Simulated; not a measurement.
**Ti5Ge3 at a changed volume: Coordination and ⁴⁹Ti quadrupole coupling**

Cell: an entry of the Crystallography Open Database (COD), relaxed with PBE at fixed cell and then changed (volume scaled by 1.02, ions relaxed).

Space group P6_3/mcm (No. 193); a = 7.5869, c = 5.2576 Å, γ = 120.00°.

| site | Wyckoff | site symmetry | x | y | z |
| --- | --- | --- | --- | --- | --- |
| Ti1 | 4d | 3.2 | 0.3333 | 0.6667 | 0.0000 |
| Ti5 | 6g | m2m | 0.2509 | 0.0000 | 0.2500 |
| Ge | 6g | m2m | 0.6105 | 0.0000 | 0.2500 |

One atom of each set is listed.

Computed with an electronic-structure code: DFT, PBE, plane waves and PAW, scalar-relativistic, 420 eV cutoff, Γ-centred 6×6×7 k-points, Fermi–Dirac smearing 0.05 eV.

Q(⁴⁹Ti) = 247.0 mb.

Q: Rank these Ti sites by |C_Q|, smallest first.
A. Ti1: 8 Ti at 2.63–3.18 Å, 6 Ge at 2.69 Å
B. Ti5: 5 Ge at 2.59–2.83 Å, 10 Ti at 3.18–3.30 Å

A: A (10.8 MHz, η = 0.00), B (22.9 MHz, η = 0.08).

An axis of threefold or higher order runs through Ti1, so V_zz lies along it and η is zero.

The run finds no gap above 0.1 eV (a metal, or nearly one), so the gradients can move by 10 % or more with the k-mesh.

Run time: the run behind this (16 atoms in its input) took 38 s of wall time on 4 threads of Intel Xeon Platinum 8375C (Ice Lake), with a peak memory of 1.6 GiB. The host was shared, so the time is rough. The program was a development build.
